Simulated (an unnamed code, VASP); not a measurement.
Two plane-wave programs on HOs

File INCAR:

```
ALGO = Normal ; EDIFF = 1E-7
EDIFFG = -0.04 ; ENCUT = 600
GGA = PE ; IBRION = 2
ISIF = 3 ; ISMEAR = 0
LASPH = T ; LCHARG = F
LREAL = F ; LWAVE = F
NELM = 80 ; NSW = 90
PREC = Accurate ; SIGMA = 0.1
```

Contents of KPOINTS:

```
k-points
0
Gamma
  6 6 6
```

The input POSCAR:

```
HOs
1.0
    0.0000000000      2.2640679459      2.4164164432
    2.1286470594      0.0000000000      2.4164164432
    2.1286470594      2.2640679459      0.0000000000
H Os
1 1
Direct
    0.0000000000      0.0000000000      0.0000000000
    0.5000000000      0.5000000000      0.5000000000
```

Input for the unnamed code:

```yaml
crystal:
  lattice:
    - [0.0, 2.2640679459, 2.4164164432]
    - [2.1286470594, 0.0, 2.4164164432]
    - [2.1286470594, 2.2640679459, 0.0]
  atoms:
    - { symbol: H, position: [0.0, 0.0, 0.0] }
    - { symbol: Os, position: [0.5, 0.5, 0.5] }
basis:
  ecutwfc: 420
kpoints:
  mp_grid: { grid: [6, 6, 6] }
hamiltonian:
  xc: pbe
scf:
  occupations: { method: gaussian, width: 0.1 }
  lower_state_search: "off"
output:
  forces: true
  stress: true
  eigenvalues: true
relax:
  adjacent_minimum: "off"
  f_tol: 0.04
  max_steps: 70
  cell: { stress_tol: 0.4 }
```

Alike in both runs: task relaxation of cell and atoms; functional PBE; k mesh 6 × 6 × 6; occupations gaussian, width 0.1 eV; no spin polarisation.

|  | VASP | unnamed code |
| --- | --- | --- |
| version | VASP 6.6.1 | unnamed code |
| potentials or method | VASP PAW PBE potentials, release 64 (H, Os) | scalar-relativistic, plane waves, PAW |
| plane-wave cutoff (eV) | 600 | 420 |
| valence electrons in the cell | 9 | 17 |

|  | VASP | unnamed code | unnamed code less VASP |
| --- | --- | --- | --- |
| gap on the k mesh at the Fermi level, each at its own relaxed structure (eV) | none | none | - |
| relaxed volume (Å³/atom) | 8.29 | 8.26 | -0.029 |
| relaxed cell length with the largest relative difference (Å) | 2.865 | 2.859 | -0.0054 |
| energy change over the relaxation (meV/atom) | -745 | -751 | -5.4 |

A gap of «none» marks a metal or a gap that the smearing closes. The two sets of potentials don't hold the same shells in valence.

Caveats: the k mesh is coarse (spacing up to 0.40 Å⁻¹), so the values aren't converged; the volume moved by over 15 % (VASP). Spin-orbit coupling is left out, which matters for the levels of Os.

Cost of the runs:

|  | unnamed code | VASP |
| --- | --- | --- |
| wall time | 6.6 s | not given |
| run on | 1 thread | 1 core |
| processor | Arm Neoverse V2 | Intel Xeon 6975P-C (Granite Rapids) |
| launch command | `dft run input.yaml --threads 1 --pin off --max-ram 2560MiB --backend cpu --events-out ev --progress --plain --runs-dir out` | `mpirun -np 1 vasp_std > vasp.out` |

Each time is that of a single run on a host shared with other jobs, which can slow it. The unnamed code's time covers its whole relaxation, of 7 steps. The unnamed code was a development build. These times show the scale of the cost.
